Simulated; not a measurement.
TaTe:

```
Ta Te
1.0
     3.61695    0.00000    0.00000
     0.00000    3.61695    0.00000
     0.00000    0.00000    3.61695
Ta Te
1 1
Direct
  0.00000 0.00000 0.00000
  0.50000 0.50000 0.50000
```

The cell was built by a generator and needn't be a form met in nature.

```yaml
Program: an electronic-structure code
Task: relaxation of cell and atoms
Functional: B3LYP
Potentials_or_basis: built-in PAW
Cutoff: "420 eV (not typed: the program's choice for these potentials)"
k_mesh: 4 × 4 × 4
Occupations: fermi-dirac, width 0.05 eV
Spin: no spin polarisation
```

At the start: volume 23.66 Å³/atom.

Task: How do energy, volume and symmetry change on relaxing?

Result: It ends after 5 steps and the volume is 20.52 Å³/atom (-13.3 %); space group Pm-3m (No. 221, to 0.05 Å).

Step by step:
| step | energy change (eV) | largest force (eV/Å) | volume (Å³) |
| --- | --- | --- | --- |
| 1 | 0.0000 | 0.0000 | 47.32 |
| 2 | -0.3190 | 0.0000 | 40.73 |
| 3 | -0.3198 | 0.0000 | 41.12 |
| 4 | -0.3199 | 0.0000 | 41.03 |
| 5 | -0.3184 | 0.0000 | 41.03 |

Final structure:
```
Ta Te
1.0
     3.44907    0.00000    0.00000
     0.00000    3.44907    0.00000
     0.00000    0.00000    3.44907
Ta Te
1 1
Direct
  0.00000 0.00000 0.00000
  0.50000 0.50000 0.50000
```

Caveat: the k mesh is coarse (spacing up to 0.43 Å⁻¹), so the values aren't converged, least of all with exact exchange; the plane-wave basis is chosen anew once the cell has moved, so the energies of steps on either side of that aren't comparable; the PAW data sets come from PBE, with cores solved anew for the run's functional, which leaves a small shift of forces and pressure.

The B3LYP cell relaxation behind this (2 atoms in its input) took 23 s of wall time on one NVIDIA H100 GPU, with 2 threads of AMD EPYC 7R13 (Zen 3). The host was shared, so the time is rough. The program was a development build.
